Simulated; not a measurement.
Theory: DFT PBE, scalar-relativistic, plane waves, PAW. Several structures of In3Se2 were relaxed, and the powder pattern of one of them was computed from 10° to 70° in 2θ (λ = 1.5406 Å; lines under 1 % are left out).

Cu Kα1 powder pattern (kinematic, no thermal factors).
```csv
2θ (°),relative intensity
18.63,19
22.62,34
29.46,25
32.20,100
32.48,92
37.46,13
37.78,3
44.48,7
46.18,36
46.38,67
50.21,5
50.47,6
52.01,7
55.73,8
57.59,17
58.11,9
61.14,3
63.17,4
66.06,5
67.37,11
67.53,21
68.01,22
```

**Question.** Which structure gives it?
A. Space group P6_3/mmc (No. 194), hexagonal, a = 4.308 Å, c = 19.745 Å. In on a site of symmetry 3m is surrounded by 3 Se at 2.86 Å and 1 In at 3.12 Å; In on a site of symmetry -3m is surrounded by 6 Se at 3.17 Å; around Se lie 3 In at 2.86 Å and 3 In at 3.17 Å.
B. Space group R-3c (No. 167), trigonal, a = 7.785 Å, c = 18.778 Å. In is surrounded by 4 Se at 2.97–3.11 Å; Se has 6 In at 2.97–3.11 Å.
C. Space group I4/mmm (No. 139), tetragonal, a = 5.555 Å, c = 9.517 Å. In on a site of symmetry 4/mmm is surrounded by 4 Se at 2.78 Å and 2 In at 3.17 Å; In on a site of symmetry 4mm is surrounded by 2 In at 3.17–3.19 Å and 4 Se at 3.20 Å; Se has 2 In at 2.78 Å and 4 In at 3.20 Å.
D. Space group P-3m1 (No. 164), trigonal, a = 4.145 Å, c = 10.617 Å. In on a site of symmetry 3m is surrounded by 3 Se at 2.82 Å, 1 In at 3.12 Å and 1 In at 3.75 Å; In on a site of symmetry -3m is surrounded by 6 Se at 3.29 Å, 2 In at 3.75 Å and 6 In at 4.15 Å; Se has 3 In at 2.82 Å and 3 In at 3.29 Å.

**Answer.** C. Its strongest line, at 2θ = 32.20°, has d = λ/(2 sin θ) = 2.778 Å and is the (2 0 0) reflection of the conventional I4/mmm cell with a = 5.555 Å, c = 9.517 Å. The others have their strongest lines at 30.0° (A); 27.0° (B); 35.6° (D).

The cells needn't be stable.
